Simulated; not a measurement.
Two states of FeN

```
Fe N
1.0
     2.30483    2.30483    0.00000
    -2.30483    2.30483    0.00000
     0.00000    0.00000    4.60966
Fe N
2 2
Cartesian
  0.0000 0.0000 0.0000
  0.0000 2.3048 2.3048
  1.1524 1.1524 1.1524
  -1.1524 1.1524 3.4572
```

Single point with PBE. Cutoff 420 eV, PAW datasets, 7×7×5 Γ-centred k mesh, fermi-dirac filling (width 0.1 eV).

State A: Fe1 up, Fe2 down (collinear spin). State B: no moments (no spin polarisation).

**Question.** Compare the two self-consistent states.

**Answer.** State A is lower by 147.3 meV an atom at zero smearing; in free energy at this smearing B lies +141.3 meV an atom from A.

| state | free energy (meV/atom) | largest moment in a small sphere (μB) | net moment (μB/cell) | gap on mesh (eV) | pressure (GPa) | largest force (eV/Å) |
| --- | --- | --- | --- | --- | --- | --- |
| A | 0.0 | 2.79 | 0.00 | metal | -20.2 | 0.00 |
| B | 141.3 | 0.00 | 0.00 | metal | -39.5 | 0.00 |

Origin: a known structure type with other elements, at an estimated volume, so it need not be a known compound. Caveats: semilocal functionals often miss the gap of such magnets; atoms or cell far from equilibrium.

Of two timed runs behind this (inputs of 4 atoms), the shorter took 34 s of wall time and the longer 55 s, on one thread (processor not recorded). The program was a development build.
